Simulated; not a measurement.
input.yaml

```yaml
crystal:
  lattice:
    - [2.8858172241, 0.0, 0.0]
    - [-1.4429086121, 2.4991910268, 0.0]
    - [0.0, 0.0, 9.5440664257]
  atoms:
    - { symbol: Pd, position: [0.0, 1.0, 0.0], spin: 0.35 }
    - { symbol: Pd, position: [1.0, 1.0, 0.5], spin: 0.35 }
    - { symbol: Pd, position: [0.3333333333, 0.6666666667, 0.25], spin: 0.354 }
    - { symbol: Pd, position: [0.6666666667, 0.3333333333, 0.75], spin: 0.354 }
hamiltonian:
  xc: pbe
  pseudopotentials:
    kind: paw
    paw:
      Pd: "pseudopotentials/Pd.paw"
basis:
  ecutwfc: 420
  fft_grid_basis: typed
kpoints:
  mp_grid: { grid: [15, 15, 4], shift: [0, 0, 0] }
magnetization:
  spin_polarized: true
scf:
  occupations: { method: fermi_dirac, width: 0.05 }
  lower_state_search: "off"
output:
  stress: true
  write_density: true
  write_potential: true
  elf: true
  volumetric_format: npy
```

and its output:

```
Engine: dft, x86_64-unknown-linux-gnu
Pseudopotentials: kind: paw
Pseudopotential: Pd, paw, valence charge 18, recommended cutoff 420 eV (normal) 
Functional definition: PBE
  parameter kappa = 0.804
  parameter beta = 0.06672455060314922
  exchange = pbe_x(kappa = kappa, mu = beta*pi^2/3)
  correlation = pbe_c(beta = beta)
Crystal: 4 atoms, lattice volume = 68.834 Å³
Basis set: ecut = 420 eV, 1363 PW (Γ)
Bands: 45, of which v1, the nominal top of the filled ones, is band 36 counted from 1 (35 counted from 0)
Symmetry: 24 space group operations
Space group: P63/mmc (ITA 194), of the structure as read, at distance tolerance 4.1e-5 Å
Magnetic group: BNS 194.263 (UNI 1493), of the structure as read, at distance tolerance 4.1e-5 Å
k-points: 81 of 900
Non-local potential: Pd, projectors of the file, l = 0: 2, l = 1: 2, l = 2: 2, l = 3: 1
PAW form: soft (Blöchl's): semilocal exchange-correlation on the pseudo side does not see the compensation charge
PAW one-centre angular grid: Pd, 590 points (default); XC on 64 Gauss nodes
Initial density: superposition of atomic densities (chi_scale 0.1, normalization cell)
Starting moments: Σ|m| = 1.408 μB on 4 of 4 sites
Initial wavefunctions: pseudopotential atomic-orbital guess
Functional: x = pbe(κ = 0.804, μ = 0.2195149727645171), c = pbe(β = 0.06672455060314922)
SCF iter   1: F=—  HF=-27894.969183 eV  |F-HF|=—  |Δ(HF+E_count)|=         —  Δρ=7.56e-2 (↑7.56e-2 ↓7.17e-2)  dr2=1.62e1  dr2_m=1.47e-2  M=1.213 μB ∫|m|=1.240 μB  β_m=0.30  ethr=3.10e-3  ⟨swp⟩=6.1  Hψ=26796  notcnv=0  defer=72
spin=Collinear: Kerker preconditioning applied to the charge; magnetization (m = ρ↑ − ρ↓) channel mixes plain (no charge-response kernel on spin).
SCF iter   2: F=—  HF=-27892.185270 eV  |F-HF|=—  |Δ(HF+E_count)|=    2.78e0  Δρ=4.06e-2 (↑4.06e-2 ↓4.06e-2)  dr2=4.98e0  dr2_m=6.04e-3  M=1.241 μB ∫|m|=1.285 μB  β_m=0.30  ethr=3.10e-3  ⟨swp⟩=2.0  Hψ=12708  notcnv=0  defer=349
SCF iter   3: F=—  HF=-27891.023308 eV  |F-HF|=—  |Δ(HF+E_count)|=    1.16e0  Δρ=1.56e-2 (↑1.29e-2 ↓1.56e-2)  dr2=2.43e-1  dr2_m=3.16e-3  M=1.266 μB ∫|m|=1.322 μB  β_m=0.30  ethr=3.10e-3  ⟨swp⟩=2.0  Hψ=11599  notcnv=0  defer=353
SCF iter   4: F=—  HF=-27891.026038 eV  |F-HF|=—  |Δ(HF+E_count)|=   2.73e-3  Δρ=4.40e-3 (↑3.22e-3 ↓4.40e-3)  dr2=3.56e-2  dr2_m=2.12e-3  M=1.280 μB ∫|m|=1.344 μB  β_m=1.00  ethr=3.38e-4  ⟨swp⟩=2.0  Hψ=14823  notcnv=0  defer=407
SCF iter   5: F=—  HF=-27891.031770 eV  |F-HF|=—  |Δ(HF+E_count)|=   5.73e-3  Δρ=2.28e-3 (↑2.28e-3 ↓2.24e-3)  dr2=4.35e-3  dr2_m=9.38e-4  M=1.326 μB ∫|m|=1.413 μB  β_m=1.00  ethr=4.94e-5  ⟨swp⟩=1.2  Hψ=7362  notcnv=0  defer=407
SCF iter   6: F=—  HF=-27891.032904 eV  |F-HF|=—  |Δ(HF+E_count)|=   1.13e-3  Δρ=1.79e-3 (↑1.79e-3 ↓1.58e-3)  dr2=2.41e-3  dr2_m=3.52e-4  M=1.363 μB ∫|m|=1.458 μB  β_m=1.00  ethr=6.04e-6  ⟨swp⟩=1.0  Hψ=6904  notcnv=0  defer=407
...
iter 14 did not close the SCF: its close was put off for a magnetic moment that had not settled (scf_convergence_deferred on its scf_iter line)
SCF iter  14: F=-27891.035596 eV  HF=-27891.035596 eV  |F-HF|=1.60e-9  |Δ(HF+E_count)|=   9.01e-9  Δρ=6.62e-6 (↑3.86e-6 ↓6.62e-6)  dr2=5.60e-8  dr2_m=4.69e-9  M=1.475 μB ∫|m|=1.592 μB  β_m=0.93  ethr=1.39e-10  ⟨swp⟩=11.2  Hψ=47129  notcnv=0
SCF iter  15: F=-27891.035596 eV  HF=-27891.035596 eV  |F-HF|=4.66e-10  |Δ(HF+E_count)|=   1.53e-8  Δρ=9.84e-7 (↑9.84e-7 ↓6.78e-7)  dr2=1.58e-9  dr2_m=1.38e-10  M=1.475 μB ∫|m|=1.592 μB  ethr=7.78e-11  ⟨swp⟩=4.3  Hψ=36373  notcnv=0
SCF 1 converged in 15 iterations: F = -27891.035596 eV  dr2 = 1.58e-9
SCF converged after 15 iterations
Magnetization: 1.4752 μB (36.7376 up, 35.2624 down)
Absolute magnetization: 1.5917 μB (∫|ρ↑−ρ↓|, with the PAW one-centre terms)
Spin contamination: 0.0054 ħ² per cell (⟨S²⟩ above its minimum at these occupations)
Per-site moments (μB) at R_I (Å): [(0.37594451808246804, 1.190399604953327), (0.37594451808246826, 1.190399604953327), (0.38826675776473524, 1.190399604953327), (0.38826675776473524, 1.190399604953327)]
Free energy (F): -27891.035596 eV
Harris-Foulkes:  -27891.035596 eV  (|F-HF|=4.66e-10)
Internal energy: -27890.968393 eV  (E = F + TS)
E sigma→0 (E₀):  -27891.001994 eV
Entropy (-TS):   -0.067203 eV (-16.801 meV/atom)
Fermi energy:    16.065550 eV
--- Per-component energies (eV) ---
  E_band       = -781.824518
  E_kinetic    = 2044.247178
  E_local      = -7854.005900  (includes V_loc(G=0)·N_el)
  E_nonlocal   = 870.705203
  E_hartree    = 3157.148746
  E_xc         = -669.329716
  E_vxc        = -839.087000  (∫ρ·V_xc dr)
  E_paw        = -15001.296975  (= ΣΔE_a)
  E_vpaw       = -1317.979160  (= ΣTr[D̂ρ^β])
  E_aug_tail   = 0.000714  (compensation charges beyond the density's cutoff)
  E_ewald      = -10438.437643
  E_smearing   = -0.067203  (= −TS)
  E_closure    = 0.000000  (closes the sum)
  Σ components = -27891.035596   (vs F -27891.035596, Δ=0.00e0)
--- Stress (GPa, compression-positive) ---
      -13.475423       0.000000       0.000000
        0.000000     -13.475423       0.000000
        0.000000       0.000000     -13.795040
  P = ⅓ Tr σ = -13.5820 GPa (-135.820 kbar)
--- Band table (eV; the first three rows and the last of 162) ---
  k-point 0 ↑: bands = ["-67.8081", "-67.8027", "-67.7800", "-67.7746", "-33.6129", "-33.5199", "-33.4824", "-33.4424", "-33.4424", "-33.4323", "-33.4323", "-33.4177", "-33.4177", "-33.4075", "-33.4075", "-33.3880", "9.9849", "11.4671", "11.4757", "11.7068", "13.6054", "13.6592", "13.6702", "13.6702", "13.6844", "13.6844", "13.6992", "13.8955", "13.8955", "13.9478", "13.9478", "14.7375", "14.7375", "15.0840", "15.0840", "15.3423", "15.3423", "15.7773", "15.7773", "17.2664", "21.9522", "28.9191", "28.9743", "32.6204", "32.6806"]
  k-point 1 ↑: bands = ["-67.8074", "-67.8036", "-67.7791", "-67.7753", "-33.6047", "-33.5474", "-33.4546", "-33.4413", "-33.4413", "-33.4345", "-33.4345", "-33.4155", "-33.4155", "-33.4086", "-33.4086", "-33.3964", "10.1069", "10.9693", "11.7250", "11.7268", "13.4744", "13.5741", "13.6938", "13.6938", "13.7122", "13.7122", "13.8610", "13.8610", "13.9071", "13.9071", "14.3573", "14.7870", "14.7870", "15.0177", "15.0177", "15.4329", "15.4329", "15.7269", "15.7269", "16.6395", "22.7777", "26.7126", "31.0165", "32.7377", "32.7637"]
  k-point 2 ↑: bands = ["-67.8057", "-67.8057", "-67.7771", "-67.7771", "-33.5814", "-33.5814", "-33.4383", "-33.4383", "-33.4383", "-33.4383", "-33.4201", "-33.4201", "-33.4116", "-33.4116", "-33.4116", "-33.4116", "10.4568", "10.4568", "11.7586", "11.7586", "13.5031", "13.5031", "13.7435", "13.7435", "13.7435", "13.7435", "13.8321", "13.8321", "13.8321", "13.8321", "14.8991", "14.8991", "14.8991", "14.8991", "15.4496", "15.4496", "15.5943", "15.5943", "15.5943", "15.5943", "24.5719", "24.5719", "32.4653", "32.4653", "32.8791"]
  k-point 80 ↓: bands = ["-67.4694", "-67.4694", "-67.4562", "-67.4562", "-33.2697", "-33.2697", "-33.2594", "-33.2594", "-33.2322", "-33.2322", "-33.2282", "-33.2282", "-33.1503", "-33.1503", "-33.1362", "-33.1362", "12.6934", "12.6934", "13.0130", "13.0130", "13.2358", "13.2358", "13.3844", "13.3844", "13.9235", "13.9235", "13.9342", "13.9342", "14.7616", "14.7616", "15.1691", "15.1691", "15.9196", "15.9196", "16.0624", "16.0624", "21.8370", "21.8370", "21.8678", "21.8678", "22.3129", "22.3129", "25.2415", "25.2415", "25.7188"]
```

Command:

```sh
dft run input.yaml --threads 1 --pin off --max-ram 3584MiB --backend cpu --events-out ev --progress --plain --runs-dir out
```

On 1 thread of Intel(R) Xeon(R) Platinum 8259CL CPU @ 2.50GHz (Skylake/Cascade Lake) (shared host) this took about 52 s of wall time and 52 s of CPU time.
